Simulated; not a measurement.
input.yaml

```yaml
crystal:
  lattice:
    - [-3.3221098709, 3.3227901889, 1.7949612378]
    - [3.3227901889, -3.3221098709, 1.7949612378]
    - [3.3220402347, 3.3220402347, -1.793715234]
  atoms:
    - { symbol: Ca, position: [0.9999559558, 4.40442e-05, 1.0] }
    - { symbol: Ca, position: [0.7500440442, 0.2499559558, 0.5] }
hamiltonian:
  xc: lda
  pseudopotentials:
    kind: paw
    paw:
      Ca: "pseudopotentials/Ca.paw"
basis:
  ecutwfc: 420
  fft_grid_basis: typed
kpoints:
  mp_grid: { grid: [11, 11, 8], shift: [0, 0, 0] }
magnetization:
  spin_polarized: false
scf:
  occupations: { method: fermi_dirac, width: 0.1 }
  lower_state_search: "off"
output:
  stress: true
  write_density: true
  write_potential: true
  elf: true
  volumetric_format: npy
```

and its output:

```
Warning: the record states the generating functional pbe (its physics header spells it `PBE`), which answers neither for hamiltonian.xc's functional nor for the lda family's — results may be inconsistent (PPs are generated against a specific XC)
Engine: dft, aarch64-unknown-linux-gnu
Pseudopotentials: kind: paw
Pseudopotential: Ca, paw, valence charge 10, recommended cutoff 420 eV (normal) 
Functional definition: SPW92
  exchange = slater_x
  correlation = pw_c
Crystal: 2 atoms, lattice volume = 79.254 Å³
Basis set: ecut = 420 eV, 1557 PW (Γ)
Bands: 14, of which v1, the nominal top of the filled ones, is band 10 counted from 1 (9 counted from 0)
Symmetry: 4 space group operations
Space group: C2/c (ITA 15), of the structure as read, at distance tolerance 4.3e-5 Å
k-points: 270 of 968
Non-local potential: Ca, projectors of the file, l = 0: 3, l = 1: 2, l = 2: 2
PAW form: soft (Blöchl's): semilocal exchange-correlation on the pseudo side does not see the compensation charge
PAW frozen core: Ca, regenerated for the run's functional, and the local potential with it (the file was generated under x = pbe(κ = 0.804, μ = 0.2195149727645171), c = pbe(β = 0.06672455060314922))
PAW one-centre angular grid: Ca, 110 points (default); XC on 64 Gauss nodes
Initial density: superposition of atomic densities (neutral atoms: chi_scale 0, normalization atom), corrected by the library's trained network
Initial wavefunctions: pseudopotential atomic-orbital guess
Functional: x = slater, c = lda
SCF iter   1: F=—  HF=-3544.744363 eV  |F-HF|=—  |Δ(HF+E_count)|=         —  Δρ=3.85e-3  dr2=8.33e-3  ethr=1.77e-3  ⟨swp⟩=6.6  Hψ=23866  notcnv=0
SCF iter   2: F=—  HF=-3544.744284 eV  |F-HF|=—  |Δ(HF+E_count)|=   7.92e-5  Δρ=2.21e-3  dr2=3.15e-3  ethr=4.16e-5  ⟨swp⟩=1.2  Hψ=6009  notcnv=0
SCF iter   3: F=—  HF=-3544.744140 eV  |F-HF|=—  |Δ(HF+E_count)|=   1.43e-4  Δρ=3.68e-4  dr2=2.10e-4  ethr=1.57e-5  ⟨swp⟩=1.2  Hψ=3890  notcnv=0
SCF iter   4: F=—  HF=-3544.744125 eV  |F-HF|=—  |Δ(HF+E_count)|=   1.57e-5  Δρ=1.01e-4  dr2=7.51e-6  ethr=1.05e-6  ⟨swp⟩=1.4  Hψ=3982  notcnv=0
SCF iter   5: F=—  HF=-3544.744124 eV  |F-HF|=—  |Δ(HF+E_count)|=   9.42e-7  Δρ=1.35e-5  dr2=1.37e-7  ethr=3.76e-8  ⟨swp⟩=2.8  Hψ=6679  notcnv=0
SCF iter   6: F=-3544.744124 eV  HF=-3544.744124 eV  |F-HF|=3.35e-9  |Δ(HF+E_count)|=   3.27e-9  Δρ=2.97e-6  dr2=7.55e-9  ethr=5.00e-10  ⟨swp⟩=8.4  Hψ=25573  notcnv=0
SCF 1 converged in 6 iterations: F = -3544.744124 eV  dr2 = 7.55e-9
SCF converged after 6 iterations
Free energy (F): -3544.744124 eV
Harris-Foulkes:  -3544.744124 eV  (|F-HF|=3.35e-9)
Internal energy: -3544.647255 eV  (E = F + TS)
E sigma→0 (E₀):  -3544.695689 eV
Entropy (-TS):   -0.096869 eV (-48.434 meV/atom)
Fermi energy:    5.069011 eV
--- Per-component energies (eV) ---
  E_band       = -342.999981
  E_kinetic    = 551.747989
  E_local      = -1687.330868  (includes V_loc(G=0)·N_el)
  E_nonlocal   = 134.579730
  E_hartree    = 563.225456
  E_xc         = -267.793523
  E_vxc        = -336.543914  (∫ρ·V_xc dr)
  E_paw        = -1632.430890  (= ΣΔE_a)
  E_vpaw       = -131.900689  (= ΣTr[D̂ρ^β])
  E_aug_tail   = -0.000010  (compensation charges beyond the density's cutoff)
  E_ewald      = -1207.211470
  E_core_change = 0.566332  (= ΣΔE_core)
  E_smearing   = -0.096869  (= −TS)
  E_closure    = 0.000000  (closes the sum)
  Σ components = -3544.744124   (vs F -3544.744124, Δ=0.00e0)
--- Stress (GPa, compression-positive) ---
       -0.537973       0.003679      -0.004946
        0.003679      -0.537973      -0.004946
       -0.004946      -0.004946      -0.583033
  P = ⅓ Tr σ = -0.5530 GPa (-5.530 kbar)
--- Band table (eV; the first three rows and the last of 270) ---
  k-point 0: bands = ["-36.4972", "-36.4462", "-17.8296", "-17.8295", "-17.6284", "-17.6252", "-17.6076", "-17.6076", "1.0886", "4.7728", "5.8459", "6.1588", "6.7426", "8.0406"]
  k-point 1: bands = ["-36.4952", "-36.4481", "-17.8224", "-17.8223", "-17.6389", "-17.6242", "-17.6173", "-17.6056", "1.2136", "4.7525", "5.7342", "6.1830", "6.6768", "7.8229"]
  k-point 2: bands = ["-36.4897", "-36.4536", "-17.8019", "-17.8012", "-17.6635", "-17.6444", "-17.6214", "-17.6050", "1.5803", "4.4455", "5.6982", "6.2630", "6.5296", "7.3975"]
  k-point 269: bands = ["-36.4713", "-36.4713", "-17.8654", "-17.8654", "-17.6281", "-17.6281", "-17.5842", "-17.5842", "3.8849", "3.8849", "4.8557", "4.8557", "6.7048", "6.7048"]
```

Run time: the run behind this (2 atoms in its input) took 9.9 s of wall time on 2 threads (processor not recorded). The program was a development build.
